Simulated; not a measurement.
Level of theory: DFT PBE, scalar-relativistic, plane waves, PAW. All cells share a 420 eV cutoff and Γ-centred k meshes spaced at most about 0.3 Å⁻¹ (about 0.25 or finer for metals, 2π included). No spin polarisation.

Temperature and zero-point effects are left out.

Two relaxed structures of ZrAl3N4:

A.

```xyz
8
Lattice="3.0313 0.0000 0.0000 0.0000 3.0313 0.0000 0.0000 0.0000 8.4884" Properties=species:S:1:pos:R:3 pbc="T T T"
Zr    0.0000    0.0000    0.0000
Al    1.5156    1.5156    2.2648
Al    0.0000    0.0000    4.2442
Al    1.5156    1.5156    6.2236
N     0.0000    0.0000    2.2894
N     1.5156    1.5156    4.2442
N     0.0000    0.0000    6.1990
N     1.5156    1.5156    0.0000
```

B.

```xyz
8
Lattice="-2.1599 2.1599 4.1778 2.1599 -2.1599 4.1778 2.1599 2.1599 -4.1778" Properties=species:S:1:pos:R:3 pbc="T T T"
Zr    0.0000    0.0000    0.0000
Al    0.0000    0.0000    4.1778
Al    2.1599    0.0000    2.0889
Al    0.0000    2.1599    2.0889
N     0.0000    0.0000    6.1168
N     0.0000    0.0000    2.2387
N     0.0000    2.1599    0.0000
N     2.1599    0.0000    0.0000
```

Task: Which form is favoured at zero pressure, and by what margin per atom?

Result: A is lower, by 88 meV/atom. A has Zr and Al ordered on rock salt sites, space group P4/mmm (No. 123), 9.7 Å³/atom and no gap on its mesh; B has Zr and Al ordered on rock salt sites, space group I4/mmm (No. 139), 9.7 Å³/atom and no gap. Counting N atoms around Al and Zr (those within 1.25 times the shortest such distance or 1.15 times the sum of covalent radii; a plus sign parts nearer from farther groups; a slash parts the counts of unlike sites), A and B both have Zr 6, Al 2+4/6. Both come from invented guesses.

A magnetic state wasn't ruled out in cells without spin, among them P4/mmm, I4/mmm. Cells relaxed within their symmetry can be saddle points.
